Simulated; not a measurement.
Single point with PBE, no spin polarisation. Cutoff 420 eV, PAW datasets, 7×7×3 Γ-centred k mesh, fermi-dirac filling (width 0.1 eV).

Computed maps in the lattice plane spanned by a (left to right, 4.10 Å, 12 points from zero) and b (bottom to top, 4.10 Å, 12 points from zero), 120° apart, at height 0.750 along c. The fields are smooth PAW ones with compensation charges, not the true ones near nuclei.

Valence density. Digits on a logarithmic scale: 0 up to 0.03 e/Å³, each further digit a factor of 1.6, 9 from 1.3 e/Å³ up:
```
123467764321
234689864322
446999964433
568999865555
679999766666
678987677777
666666775577
544456750576
433456755765
222356777653
112356776532
012456665421
```

Task: The cell is KZnP. Which atoms lie within 0.2 Å of this plane, and where (fractions of a and b)?

Result: Zn at (0.33, 0.67), P at (0.67, 0.33). The whole cell:
```yaml
crystal:
  lattice:
    - [4.10493, 0.00000, 0.00000]
    - [-2.05246, 3.55497, 0.00000]
    - [0.00000, 0.00000, 9.93140]
  atoms:
    - { symbol: K, position: [0.00000, 0.00000, 0.00000] }
    - { symbol: K, position: [0.00000, 0.00000, 0.50000] }
    - { symbol: Zn, position: [0.33330, 0.66670, 0.75000] }
    - { symbol: Zn, position: [0.66660, 0.33330, 0.25000] }
    - { symbol: P, position: [0.33330, 0.66670, 0.25000] }
    - { symbol: P, position: [0.66660, 0.33330, 0.75000] }
```

Origin: a known structure type with other elements, at an estimated volume, so it need not be a known compound.

Timing: the run behind this (6 atoms in its input) took 51 s on one thread (processor not recorded). The program was a development build.
